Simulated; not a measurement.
Here is an unrelaxed guess for Zn5CdTe6.

```
Zn Cd Te
1.0
     4.15664    0.00000    0.00000
     0.00000    4.15664    0.00000
     0.00000    0.00000   17.63515
Zn Cd Te
5 1 6
Direct
  0.50000 0.50000 0.16667
  0.00000 0.00000 0.33333
  0.50000 0.50000 0.50000
  0.00000 0.00000 0.66667
  0.50000 0.50000 0.83333
  0.00000 0.00000 0.00000
  0.50000 0.00000 0.25000
  0.00000 0.50000 0.41667
  0.50000 0.00000 0.58333
  0.00000 0.50000 0.75000
  0.50000 0.00000 0.91667
  0.00000 0.50000 0.08333
```

All numbers below come from DFT PBE, scalar-relativistic, plane waves, PAW. Cutoff 420 eV; k points 4×4×1 on the computed 12-atom cell (Γ-centred); Gaussian smearing, width 0.10 eV; no spin polarisation.

The zero of energy is the elements' standard structures at the same level; no fitted shifts are applied.

Question: Estimate its pressure, forces and energy as it stands.

Answer: The pressure is 12.7 GPa (the mean over three directions, positive in compression), the largest force is 2.01 eV/Å, and the energy is −0.25 eV/atom against the elements. The shortest distance is 2.55 Å.

Question: Is it a good guess?

Answer: A rough one: relaxing gains about 0.21 eV/atom in 9 ionic steps and ends at −0.461 eV/atom on the finer mesh. The symmetry stays P-4m2 (No. 115). The volume per atom grows by 20.3 %, from 25.4 to 30.6 Å³. The shortest distance goes from 2.55 Å (Cd–Te and Zn–Te) to 2.68 Å (Zn–Te). Conventional cell: a = 4.415 Å, c = 18.809 Å. Zn on a site of symmetry 2mm has 4 Te at 2.68 Å; around Cd lie 4 Te at 2.84 Å; Te on its first site is surrounded by 4 Zn at 2.68 Å; 4 more sites not described.

The last run used a 6×6×2 mesh (in the run's order of axes) for its 12-atom cell and Gaussian smearing of 0.02 eV. Spin–orbit coupling, which can matter for Te, is left out. The reference form of Te is held partly by dispersion forces, which this level lacks. The relaxation can't lower the symmetry of the start, and the grade says only how near the guess is to its own end. A structure relaxed within its symmetry needn't be a true minimum.

Wall time of the runs with 12 atoms in the input, where recorded: PBE single point, 13 s; PBE cell relaxation (2 runs), 90 s to 4.9 min each. They ran on one thread of Intel Xeon Platinum 8259CL (Skylake/Cascade Lake). Launch command: `dft run input.yaml --threads 1 --pin off --max-ram 2560MiB --backend cpu --events-out ev --progress --plain --runs-dir out`. The times give a sense of scale, and aren't a controlled comparison. The hosts were shared, and the program was a development build.
